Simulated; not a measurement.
H single point

The input, for the program (plane waves, PAW):

```yaml
crystal:
  lattice:
    - [-1.228462, 1.161462, 1.158194]
    - [1.216719, -1.179516, 1.164505]
    - [1.197716, 1.14877, -1.176248]
  atoms:
    - { symbol: H, position: [0.009037, 0.969663, 0.910286] }
kpoints:
  mp_grid: { grid: [11, 10, 11], shift: [0.0, 0.5, 0.5] }
magnetization:
  spin_polarized: false
scf:
  occupations: { method: fermi_dirac }
  lower_state_search: "off"
  max_iter: 200
hamiltonian:
  pseudopotentials: { kind: paw }
  xc: r2scan
basis:
  ecutwfc: 500
  fft_grid_basis: typed
output:
  forces: true
  stress: true
  eigenvalues: true
  bader: true
  populations: true
  elf: true
  write_potential: true
  volumetric_format: npy
  dos:
    e_range: [-12, 8]
    de: 0.05
    projected: { site_lists: { H: [H] } }
checkpoint:
  read: saved_state
```

The saved state is an earlier solution for the same cell, perhaps on another mesh. 

Excerpt of what it printed:

```
Pseudopotentials: kind: paw
Pseudopotential: H, paw, valence charge 1, recommended cutoff 500 eV (meta_gga), H.paw
Functional definition: r2SCAN
  exchange = r2scan_x(k0 = k0, k1 = k1, a1 = a1)
  correlation = r2scan_c
Crystal: 1 atoms, lattice volume = 6.476 Å³
Basis set: ecut = 500 eV, 165 PW (Γ), exchange–correlation on 60×60×60 points (64 copies of the dense FFT grid, shifted against one another)
Bands: 5, of which v1, the nominal top of the filled ones, is band 1 counted from 1 (0 counted from 0)
Symmetry: 2 space group operations
Space group: P-1 (ITA 2), of the structure as read, at distance tolerance 1.9e-5 Å
k-points: 605 of 1210
Initial density: read from a saved state, or passed on in memory by an earlier SCF of this step, an earlier step, the calling program or the single point that the run made first
Functional: x = r2scan, c = r2scan; τ floored in thin density (d = 2e-4 eV/Å³)
Free energy (F): -14.1160 eV
Harris-Foulkes:  -14.1160 eV  (|F-HF|=2.95e-7)
Internal energy: -14.1098 eV  (E = F + TS)
E sigma→0 (E₀):  -14.1129 eV
Entropy (-TS):   -0.0062 eV (-6.222 meV/atom)
Fermi energy:    -1.4066 eV
--- Per-component energies (eV) ---
  E_band       = -5.0523
  E_kinetic    = 9.5594
  E_local      = -6.4971  (includes V_loc(G=0)·N_el)
  E_nonlocal   = 0.9691
  E_hartree    = 0.4750
  E_xc         = -7.1899
  E_vxc        = -10.2901  (∫ρ·V_xc dr)
  E_paw        = -0.2705  (= ΣΔE_a)
  E_vpaw       = -0.3586  (= ΣTr[D̂ρ^β])
  E_aug_tail   = -0.0003  (compensation charges beyond the density's cutoff)
  E_vtau       = 0.6153  (kinetic-family band-sum trace: ∫τ·v_τ [+ j·A + Jᵃ·Aᵃ] dr)
  E_ewald      = -11.1555
  E_smearing   = -0.0062  (= −TS)
--- Stress (GPa, compression-positive) ---
      -21.7735       0.0303      -0.9640
        0.0303     -24.0043      -0.2488
       -0.9640      -0.2488     -24.3927
  P = ⅓ Tr σ = -23.3902 GPa (-233.902 kbar)
--- Löwdin populations: 1 site ---
  site symbol       q [e]
     0      H      0.9908
  spilling = 0.0092 (of n_electrons = 1.0000)
```

Origin: a cell with some sites substituted, so it need not be a known compound. Caveats: the k mesh is coarse if the cell is a metal; atoms or cell far from equilibrium.

Time and hardware: the run behind this needed 24 s on 2 threads (processor not recorded). The program was a development build.
